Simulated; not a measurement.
**Is this PbSe structure stable?**

It was reached by relaxing an invented guess, and it needn't be the stable form of this composition.

The calculation used DFT PBE, scalar-relativistic, plane waves, PAW. Plane waves to 420 eV, a 12×12×1 mesh through Γ for the 2-atom cell and 0.02 eV Gaussian smearing; no spin polarisation.

This is a two-dimensional sheet: the third axis spans vacuum and isn't periodic.

```xyz
2
Lattice="4.0874 0.0000 0.0000 -2.0437 3.5398 0.0000 0.0000 0.0000 26.4102" Properties=species:S:1:pos:R:3 pbc="T T F"
Pb    0.0000    0.0000    7.2271
Se    2.0437    1.1799    8.7729
```

Energies over the elements count from the elements' standard structures at the same level, with no fitted energy shifts.

Task: These tests were run: energy against the elements; random kick, then relaxation without symmetry; phonons at Γ. What do they show?

Result:

```tsv
test	result
energy against the elements	−0.338 eV/atom
random kick, then relaxation without symmetry	returns
phonons at Γ	lowest optical mode 133 cm⁻¹
```

It fails none of these tests. Whether a mixture of other phases lies lower isn't tested here. Phonons away from Γ weren't computed.

Spin–orbit coupling, which can matter for Pb, is left out. The reference form of Se is held partly by dispersion forces, which this level lacks. The kick test ran on a coarse mesh. The run for the phonons used a 12×12×1 k mesh.

Wall-clock times, where recorded: PBE single point (2 atoms), 4.3 s; PBE cell relaxation (2 runs, 2 atoms), 38 to 42 s each; PBE phonon run, 1.9 min. They ran on one thread of Intel Xeon Platinum 8488C (Sapphire Rapids). This isn't a like-for-like benchmark. The hosts were shared with other jobs. The program was a development build.
